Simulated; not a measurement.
Input

```yaml
crystal:
  lattice:
    - [5.072263422, 0.0, 0.0]
    - [0.0, 5.072263422, 0.0]
    - [0.0, 0.0, 5.072263422]
  atoms:
    - { symbol: Al, position: [0.0, 0.0, 0.0] }
    - { symbol: Al, position: [0.5, 0.5, 0.5] }
    - { symbol: Al, position: [0.25, 0.0, 0.5] }
    - { symbol: Al, position: [0.75, 0.0, 0.5] }
    - { symbol: Al, position: [0.5, 0.25, 0.0] }
    - { symbol: Al, position: [0.5, 0.75, 1.0] }
    - { symbol: Al, position: [1.0, 0.5, 0.25] }
    - { symbol: Al, position: [1.0, 0.5, 0.75] }
hamiltonian:
  xc: r2scan
  pseudopotentials:
    kind: paw
    paw:
      Al: "pseudopotentials/Al.paw"
basis:
  ecutwfc: 500
  fft_grid_basis: typed
kpoints:
  mp_grid: { grid: [7, 7, 7], shift: [0, 0, 0] }
magnetization:
  spin_polarized: false
scf:
  occupations: { method: fermi_dirac, width: 0.1 }
```

Terminal output

```
Engine: dft, x86_64-unknown-linux-gnu
Pseudopotentials: kind: paw
Pseudopotential: Al, paw, valence charge 3, recommended cutoff 500 eV (meta_gga) 
Functional definition: r2SCAN
  parameter k0 = 0.174
  parameter k1 = 0.065
  parameter a1 = 4.9479
  exchange = r2scan_x(k0 = k0, k1 = k1, a1 = a1)
  correlation = r2scan_c
Crystal: 8 atoms, lattice volume = 130.498 Å³
Basis set: ecut = 500 eV, 3287 PW (Γ), exchange–correlation on 160×160×160 points (64 copies of the dense FFT grid, shifted against one another)
Bands: 20, of which v1, the nominal top of the filled ones, is band 12 counted from 1 (11 counted from 0)
Symmetry: 48 space group operations
Space group: Pm-3n (ITA 223), of the structure as read, at distance tolerance 5.1e-5 Å
k-points: 20 of 343
Non-local potential: Al, projectors of the file, l = 0: 2, l = 1: 2, l = 2: 1
PAW form: soft (Blöchl's): semilocal exchange-correlation on the pseudo side does not see the compensation charge
PAW frozen core: Al, regenerated for the run's functional (the file was generated under x = pbe(κ = 0.804, μ = 0.2195149727645171), c = pbe(β = 0.06672455060314922))
PAW one-centre angular grid: Al, 302 points (default); XC on 160 Gauss nodes
Initial density: superposition of atomic densities (neutral atoms: chi_scale 0, normalization atom), corrected by the library's trained network
Initial wavefunctions: pseudopotential atomic-orbital guess
Functional: x = r2scan, c = r2scan; τ floored in thin density (d = 2e-4 eV/Å³)
SCF iter   1: F=—  HF=-4322.566866 eV  |F-HF|=—  |Δ(HF+E_count)|=         —  Δρ=3.83e-3  dr2=2.12e-2  dr2_τ=3.68e-2  ethr=1.77e-3  ⟨swp⟩=5.8  Hψ=2274  notcnv=0
SCF iter   2: F=—  HF=-4322.629747 eV  |F-HF|=—  |Δ(HF+E_count)|=   6.29e-2  Δρ=3.25e-3  dr2=1.56e-2  dr2_τ=4.69e-5  ethr=8.82e-5  ⟨swp⟩=2.0  Hψ=959  notcnv=0  defer=1
SCF iter   3: F=—  HF=-4322.626540 eV  |F-HF|=—  |Δ(HF+E_count)|=   3.21e-3  Δρ=3.93e-4  dr2=1.56e-4  dr2_τ=1.39e-5  ethr=6.49e-5  ⟨swp⟩=1.0  Hψ=399  notcnv=0  defer=1
SCF iter   4: F=—  HF=-4322.626572 eV  |F-HF|=—  |Δ(HF+E_count)|=   3.23e-5  Δρ=2.22e-4  dr2=6.03e-5  dr2_τ=1.76e-6  ethr=6.52e-7  ⟨swp⟩=1.9  Hψ=619  notcnv=0  defer=1
SCF iter   5: F=—  HF=-4322.626548 eV  |F-HF|=—  |Δ(HF+E_count)|=   2.43e-5  Δρ=5.36e-5  dr2=3.92e-6  dr2_τ=8.03e-9  ethr=2.51e-7  ⟨swp⟩=2.0  Hψ=640  notcnv=0  defer=1
SCF iter   6: F=—  HF=-4322.626548 eV  |F-HF|=—  |Δ(HF+E_count)|=   1.99e-7  Δρ=1.47e-5  dr2=3.03e-7  dr2_τ=5.82e-10  ethr=1.63e-8  ⟨swp⟩=1.0  Hψ=399  notcnv=0  defer=1
SCF iter   7: F=-4322.626548 eV  HF=-4322.626548 eV  |F-HF|=3.06e-10  |Δ(HF+E_count)|=   7.24e-9  Δρ=2.20e-6  dr2=6.85e-9  dr2_τ=8.82e-12  ethr=4.17e-10  ⟨swp⟩=2.0  Hψ=715  notcnv=0
SCF 1 converged in 7 iterations: F = -4322.626548 eV  dr2 = 6.85e-9
SCF converged after 7 iterations
Free energy (F): -4322.626548 eV
Harris-Foulkes:  -4322.626548 eV  (|F-HF|=3.06e-10)
Internal energy: -4322.528842 eV  (E = F + TS)
E sigma→0 (E₀):  -4322.577695 eV
Entropy (-TS):   -0.097706 eV (-12.213 meV/atom)
Fermi energy:    8.110835 eV
--- Per-component energies (eV) ---
  E_band       = 80.073510
  E_kinetic    = 186.004947
  E_local      = 81.109891  (includes V_loc(G=0)·N_el)
  E_nonlocal   = 77.588294
  E_hartree    = 1.405297
  E_xc         = -294.230737
  E_vxc        = -250.078095  (∫ρ·V_xc dr)
  E_paw        = -3784.898673  (= ΣΔE_a)
  E_vpaw       = -27.298734  (= ΣTr[D̂ρ^β])
  E_aug_tail   = -0.000006  (compensation charges beyond the density's cutoff)
  E_vtau       = 9.936651  (kinetic-family band-sum trace: ∫τ·v_τ [+ j·A + Jᵃ·Aᵃ] dr)
  E_ewald      = -589.026991
  E_core_change = -0.480864  (= ΣΔE_core)
  E_smearing   = -0.097706  (= −TS)
  E_closure    = -0.000000  (closes the sum)
  Σ components = -4322.626548   (vs F -4322.626548, Δ=0.00e0)
```

Cost: the run behind this (8 atoms in its input) needed 8.4 s of wall time on 2 threads (processor not recorded). The program was a development build.
